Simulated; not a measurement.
# YTiGe: two electronic states of one cell

Aim: solve YTiGe (a slab in vacuum) from each of its saved states, at one geometry and mesh, and see which is lowest and how they differ.

Program: an electronic-structure code. Level of theory: DFT, r2SCAN, plane waves, PAW. These are calculated values, not measurements.

**1. The structure**

Cell: a = 8.192 Å, b = 4.112 Å, c = 15.333 Å, α = 90.00°, β = 90.00°, γ = 74.33°. First neighbours, in Å: Ge1: 3 Ti at 2.69 to 2.80, 1 Y at 3.03; Ge2: 3 Y at 2.88 to 3.05, 1 Ti at 3.01; Ti3: 2 Ge at 2.72 to 3.01, 2 Ti at 2.77 to 3.08, 1 Y at 3.12; Ti4: 2 Ge at 2.69 to 2.80, 2 Ti at 2.77 to 3.08; Y5: 3 Ge at 2.88 to 3.15, 1 Ti at 3.20; Y6: 3 Ge at 3.03 to 3.13, 3 Ti at 3.12 to 3.31.

Structure file:

```
Ge Ti Y
1.0
     8.19241    0.00000    0.00000
     1.11049   -3.95878    0.00000
     0.00000    0.00000   15.33298
Ge Ti Y
2 2 2
Cartesian
  6.4373 -0.4850 0.7266
  4.0777 -3.1743 3.6740
  1.4951 -3.6914 2.2247
  8.6908 -2.0583 0.2153
  3.5108 -1.3003 1.5620
  6.9569 -2.4006 3.0189
```

The states: A, Ti3 up, Ti4 down (collinear spin); B, Ti3 up, Ti4 up (collinear spin). Each run reads its own saved solution as saved_state.

**2. State A: the run**

The input, input.yaml:

```yaml
crystal:
  lattice:
    - [8.192405, 0.0, 0.0]
    - [1.110486, -3.95878, 0.0]
    - [0.0, 0.0, 15.332979]
  atoms:
    - { symbol: Ge, position: [0.769162, 0.122507, 0.047386] }
    - { symbol: Ge, position: [0.389047, 0.801846, 0.239617] }
    - { symbol: Ti, position: [0.056104, 0.932461, 0.145091], spin: 1.0 }
    - { symbol: Ti, position: [0.990363, 0.51994, 0.014041], spin: -1.0 }
    - { symbol: "Y", position: [0.384025, 0.328458, 0.101869] }
    - { symbol: "Y", position: [0.766995, 0.60641, 0.196891] }
kpoints:
  mp_grid: { grid: [3, 5, 1], shift: [0.0, 0.5, 0.0] }
magnetization:
  spin_polarized: true
scf:
  occupations: { method: gaussian, width: 0.0225 }
  lower_state_search: "off"
  max_iter: 200
hamiltonian:
  pseudopotentials: { kind: paw }
  xc: r2scan
basis:
  ecutwfc: 500
  fft_grid_basis: typed
output:
  forces: true
  stress: true
  eigenvalues: true
  bader: true
  populations: true
  elf: true
  write_potential: true
  volumetric_format: npy
  dos:
    e_range: [-12, 8]
    de: 0.05
    projected: { site_lists: { Ge: [Ge], Ti: [Ti], "Y": ["Y"] } }
    method: { smearing: { sigma: 0.1, scheme: gaussian } }
checkpoint:
  read: saved_state
```

Standard output (excerpt; [...] marks lines left out):

```text
Warning: RAYON_NUM_THREADS=1 ignored (pool sized by the plan → 1); use --threads N
[...]
Pseudopotentials: kind: paw
Pseudopotential: Ge, paw, valence charge 14, recommended cutoff 500 eV (meta_gga), Ge.paw
Pseudopotential: Ti, paw, valence charge 12, recommended cutoff 500 eV (meta_gga), Ti.paw
Pseudopotential: Y, paw, valence charge 11, recommended cutoff 500 eV (meta_gga), Y.paw
Functional definition: r2SCAN
[...]
Crystal: 6 atoms, lattice volume = 497.278 Å³
Basis set: ecut = 500 eV, 12633 PW (Γ), exchange–correlation on 240×120×480 points (64 copies of the dense FFT grid, shifted against one another)
Bands: 46, of which v1, the nominal top of the filled ones, is band 37 counted from 1 (36 counted from 0)
Symmetry: 1 space group operations
Space group: P1 (ITA 1), of the structure as read, at distance tolerance 7.9e-5 Å
Magnetic group: BNS 1.1 (UNI 1), of the structure as read, at distance tolerance 7.9e-5 Å
k-points: 8 of 15 (time reversal used)
[...]
Starting moments: Σ|m| = 2 μB on 2 of 6 sites; this step starts from the density that it was given
[...]
SCF iter   1: F=-21330.859196 eV  HF=-21330.754860 eV  |F-HF|=1.04e-1  |Δ(HF+E_count)|=         —  Δρ=1.04e-3 (↑9.93e-4 ↓1.04e-3)  dr2=1.93e-3  dr2_τ=1.75e-3  dr2_m=2.83e-3  M=-0.800 μB ∫|m|=4.527 μB  β_m=0.30  ethr=7.70e-6  ⟨swp⟩=3.1  Hψ=4766  notcnv=0
[...]
spin=Collinear: Resta preconditioning applied to the charge; magnetization (m = ρ↑ − ρ↓) channel mixes plain (no charge-response kernel on spin).
[...]
WARN: The output density's exchange-correlation potential varies sharply where the density is thin. Do not read a vacuum level from v_tot or v_xc, or from such a field of the output density. On a cell that repeats whose density bears no net charge and no dipole along the vacuum's axis use [...]
Per-site moments (μB) at R_I (Å): [(0.040094031887324647, 1.1113174827397856), (-0.09972961575623536, 1.1879881070576406), (0.7887696526380733, 1.1212630102660095), (-1.4376762167656234, 1.1113174827397856), (-0.05360591163017296, 1.1879881070576406), (0.1674929662913713, 1.2508122628790141)]
Free energy (F): -21330.877354 eV
[...]
E sigma→0 (E₀):  -21330.877354 eV
Entropy (-TS):   -0.000000 eV (-0.000 meV/atom)
Fermi energy:    0.431914 eV
[...]
--- Forces (eV/Å), atoms counted from 1 ---
  atom   1  Ge     0.65500314     0.15014974     0.81279780
  atom   2  Ge    -0.25301843    -0.18311005    -0.64729573
  atom   3  Ti     0.43087995    -0.51715817    -0.27917338
  atom   4  Ti    -0.55253935     0.21137197     0.67255650
  atom   5  Y      0.18468183     0.46693327    -0.07203114
  atom   6  Y     -0.46500135    -0.12815803    -0.48695517
[...]
--- Stress (GPa, compression-positive) ---
       -2.790042      -0.038630      -0.234223
       -0.038634      -2.002690      -0.427089
       -0.234212      -0.427087      -1.242978
  P = ⅓ Tr σ = -2.0119 GPa (-20.119 kbar)
--- Band table (eV; the first three rows and the last of 16) ---
[...]
--- Löwdin populations: 6 sites ---
  site symbol       q [e]    m [muB]
     0     Ge     14.9089     0.0902
     1     Ge     14.7097    -0.2059
     2     Ti     11.5171     1.1090
     3     Ti     11.4370    -2.0039
     4      Y     10.4636    -0.1867
     5      Y     10.4546     0.4203
  spilling = 0.006879 (of n_electrons = 74.000000)
--- Bader charges: 6 sites ---
  site symbol  charge [e]  shift [e]    m [muB]
     0     Ge     -1.8762     0.0028    -0.0065
     1     Ge     -1.5412     0.0002    -0.1660
     2     Ti      0.2616     0.0021     1.1640
     3     Ti      0.2947     0.0009    -1.9938
     4      Y      1.4590     0.0000    -0.1338
     5      Y      1.4021     0.0000     0.3362
  estimated error of the sums over rays = 6.1e-4 e
```

It took 4.4 min on 1 thread of an Arm CPU, shared host; peak memory 1.6 GiB.

**3. State A: levels and charges**

States per cell by energy window, from dos.tsv and pdos.tsv (Gaussian smearing of 0.1 eV; eV from the Fermi level):

```csv
from,to,total,up,down,Ge s,Ge p,Ti s,Ti d,Y d
-8.0,-7.0,2.82,1.37,1.45,2.16,0.03,0.12,0.06,0.27
-7.0,-6.0,0.00,0.00,0.00,0.00,0.00,0.00,0.00,0.00
-6.0,-5.0,0.00,0.00,0.00,0.00,0.00,0.00,0.00,0.00
-5.0,-4.0,0.00,0.00,0.00,0.00,0.00,0.00,0.00,0.00
-4.0,-3.0,0.64,0.27,0.37,0.03,0.17,0.21,0.03,0.08
-3.0,-2.0,3.65,1.80,1.85,0.10,1.49,0.58,0.41,0.51
-2.0,-1.0,5.23,2.59,2.64,0.06,2.39,0.27,1.10,1.02
-1.0,0.0,8.39,3.95,4.44,0.08,2.10,0.17,3.85,1.68
0.0,1.0,5.79,2.94,2.85,0.04,0.92,0.19,2.29,1.76
```

The bands computed are complete only to about 2.0 eV above the Fermi level.

By element, from the tables in the log (a charge is positive for electrons lost):

```csv
element,atoms,Bader charge (e),Bader volume (Å³),Löwdin charge (e),"Bader moment, size (μB)"
Ge,2,-1.88 to -1.54,46.9 to 53.1,-0.91 to -0.71,0.01 to 0.17
Ti,2,+0.26 to +0.29,29.6 to 31.5,+0.48 to +0.56,1.16 to 1.99
Y,2,+1.40 to +1.46,25.2 to 26.4,+0.54 to +0.55,0.13 to 0.34
```

The Löwdin projection spills 0.7 % of the electrons and depends on the orbitals chosen; where it disagrees with Bader's partition, neither is an observable.

The main site moments: Ti3 up, Ti4 down.

**4. Run from state B**

input.yaml, as its differences from that of step 2:

```diff
@@ -9,3 +9,3 @@
     - { symbol: Ti, position: [0.056104, 0.932461, 0.145091], spin: 1.0 }
-    - { symbol: Ti, position: [0.990363, 0.51994, 0.014041], spin: -1.0 }
+    - { symbol: Ti, position: [0.990363, 0.51994, 0.014041], spin: 1.0 }
     - { symbol: "Y", position: [0.384025, 0.328458, 0.101869] }
```

Standard output (excerpt; [...] marks lines left out):

```text
Warning: RAYON_NUM_THREADS=1 ignored (pool sized by the plan → 1); use --threads N
[...]
[... 5 set-up lines as earlier in the session ...]
[...]
Crystal: 6 atoms, lattice volume = 497.278 Å³
Basis set: ecut = 500 eV, 12633 PW (Γ), exchange–correlation on 240×120×480 points (64 copies of the dense FFT grid, shifted against one another)
Bands: 46, of which v1, the nominal top of the filled ones, is band 37 counted from 1 (36 counted from 0)
[... 2 set-up lines as earlier in the session ...]
Magnetic group: BNS 1.1 (UNI 1), of the structure as read, at distance tolerance 7.9e-5 Å
k-points: 8 of 15 (time reversal used)
[...]
WARN: The output density's exchange-correlation potential varies sharply where the density is thin. Do not read a vacuum level from v_tot or v_xc, or from such a field of the output density. On a cell that repeats whose density bears no net charge and no dipole along the vacuum's axis use [...]
  atom   3  Ti     0.67123846    -0.22048321    -0.44963523
  atom   4  Ti    -0.72424007    -0.10401733     0.93189266
  atom   5  Y      0.13625934     0.34753002     0.00682971
  atom   6  Y     -0.61035924    -0.11810739    -0.54268919
[...]
--- Stress (GPa, compression-positive) ---
       -2.726031       0.120996      -0.112893
        0.120962      -2.491636      -0.200722
       -0.112882      -0.200724      -1.372130
  P = ⅓ Tr σ = -2.1966 GPa (-21.966 kbar)
--- Band table (eV; the first three rows and the last of 16) ---
[...]
--- Löwdin populations: 6 sites ---
  site symbol       q [e]    m [muB]
     0     Ge     14.8851    -0.2409
     1     Ge     14.6988    -0.1779
     2     Ti     11.5163     1.4419
     3     Ti     11.4257     1.3426
     4      Y     10.5126    -0.1003
     5      Y     10.4604     0.4656
  spilling = 0.006772 (of n_electrons = 74.000000)
--- Bader charges: 6 sites ---
  site symbol  charge [e]  shift [e]    m [muB]
     0     Ge     -1.8196     0.0029    -0.0767
     1     Ge     -1.5317     0.0002    -0.1583
     2     Ti      0.2026     0.0016     1.5025
     3     Ti      0.3118     0.0015     1.2391
     4      Y      1.4406     0.0000    -0.0651
     5      Y      1.3963     0.0000     0.3584
  estimated error of the sums over rays = 6.0e-4 e
```

Run time: 4.8 min. Hardware: 1 thread of an Arm CPU, shared host; peak memory 1.6 GiB.

**5. What state B looks like**

Counts of states in windows (eV from the Fermi level; Gaussian smearing of 0.1 eV), total and projected:

```csv
from,to,total,up,down,Ge s,Ge p,Ti s,Ti d,Y d
-8.0,-7.0,2.50,1.38,1.12,1.92,0.03,0.09,0.05,0.25
-7.0,-6.0,0.00,0.00,0.00,0.00,0.00,0.00,0.00,0.00
-6.0,-5.0,0.00,0.00,0.00,0.00,0.00,0.00,0.00,0.00
-5.0,-4.0,0.00,0.00,0.00,0.00,0.00,0.00,0.00,0.00
-4.0,-3.0,0.83,0.66,0.17,0.04,0.25,0.26,0.05,0.10
-3.0,-2.0,3.85,1.92,1.94,0.10,1.61,0.58,0.48,0.52
-2.0,-1.0,5.77,3.33,2.43,0.06,2.37,0.24,1.62,1.09
-1.0,0.0,7.52,4.47,3.05,0.08,1.88,0.19,3.22,1.63
0.0,1.0,6.60,4.01,2.58,0.04,0.97,0.23,2.90,1.85
```

The bands computed are complete only to about 1.6 eV above the Fermi level.

Gathered by element (positive charge: electrons given up):

```csv
element,atoms,Bader charge (e),Bader volume (Å³),Löwdin charge (e),"Bader moment, size (μB)"
Ge,2,-1.82 to -1.53,45.9 to 53.0,-0.88 to -0.70,0.08 to 0.16
Ti,2,+0.20 to +0.31,30.6 to 31.9,+0.48 to +0.57,1.24 to 1.50
Y,2,+1.40 to +1.44,25.8 to 26.6,+0.49 to +0.54,0.07 to 0.36
```

The Löwdin projection spills 0.7 % of the electrons and depends on the orbitals chosen; where it disagrees with Bader's partition, neither is an observable.

The main site moments: Ti3 up, Ti4 up.

**6. The states side by side**

```csv
state,free energy (meV/atom),largest site moment (μB),size of the net moment (μB/cell),gap (eV),pressure (GPa),largest force (eV/Å),SCF cycles
A,0.8,1.99,0.80,metal,-2.0,1.05,12
B,0.0,1.50,2.80,metal,-2.2,1.18,14
```

**Reading.** States B and A are level within 1 meV per atom.

Caveats: the exchange-correlation potential is rough where the density is thin; the k mesh is coarse if the cell is a metal; stress is the mean over slab and vacuum.
